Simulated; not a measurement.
Computed with an electronic-structure code, DFT PBE, scalar-relativistic, plane waves, PAW. Settings: cutoff 420 eV, Γ-centred meshes spaced at most about 0.3 Å⁻¹, and about 0.25 Å⁻¹ or finer for metals (2π included), Gaussian smearing. No spin polarisation.

Each guess is relaxed in cell and atoms at zero pressure, on a coarse mesh first where it starts far from rest and then on a converged one. The steps can't lower the symmetry of the start, but it can rise. Energies are static (0 K, no zero-point motion).

Two unrelaxed guesses for Sc3AlP:

A.

Space group Pm-3m (No. 221). a = 4.520 Å, b = 4.520 Å, c = 4.520 Å, α = 90.00°, β = 90.00°, γ = 90.00°
```tsv
atom	site	symmetry	x	y	z
Sc	3c	4/mm.m	0.0000	0.5000	0.5000
Al	1a	m-3m	0.0000	0.0000	0.0000
P	1b	m-3m	0.5000	0.5000	0.5000
```

B.

Space group Pm-3m (No. 221). a = 4.192 Å, b = 4.192 Å, c = 4.192 Å, α = 90.00°, β = 90.00°, γ = 90.00°
| atom | site | symmetry | x | y | z |
| --- | --- | --- | --- | --- | --- |
| Sc | 3d | 4/mm.m | 0.5000 | 0.0000 | 0.0000 |
| Al | 1a | m-3m | 0.0000 | 0.0000 | 0.0000 |
| P | 1b | m-3m | 0.5000 | 0.5000 | 0.5000 |

Problem. Where do they end, and which end is lower?

Solution. A ends lower, by 0.88 eV/atom. A: Pm-3m at 18.5 Å³/atom → Pm-3m (antiperovskite type) at 22.9 Å³/atom; B: Pm-3m at 14.7 Å³/atom → Pm-3m (antiperovskite type) at 25.1 Å³/atom. Counting Al or Sc atoms around P (for each partner element, those within 1.25 times its shortest distance or 1.15 times the sum of covalent radii, where it is the nearest in units of that sum or under 1.3; the shortest distance is added where it is long for a bond), the end of A has P 6 and the end of B has P 12 from 3.5 Å. End of A. Conventional cell: a = 4.859 Å. Sc has 2 P at 2.43 Å, 4 Al at 3.44 Å and 8 Sc at 3.44 Å; Al has 12 Sc at 3.44 Å; P has 6 Sc at 2.43 Å. End of B. Conventional cell: a = 5.008 Å. Around Sc lie 2 Al at 2.50 Å, 4 P at 3.54 Å and 8 Sc at 3.54 Å; Al has 6 Sc at 2.50 Å; P is surrounded by 12 Sc at 3.54 Å.

Cells without such a test can be saddle points. Shaken at random and relaxed again, the end of A came back.
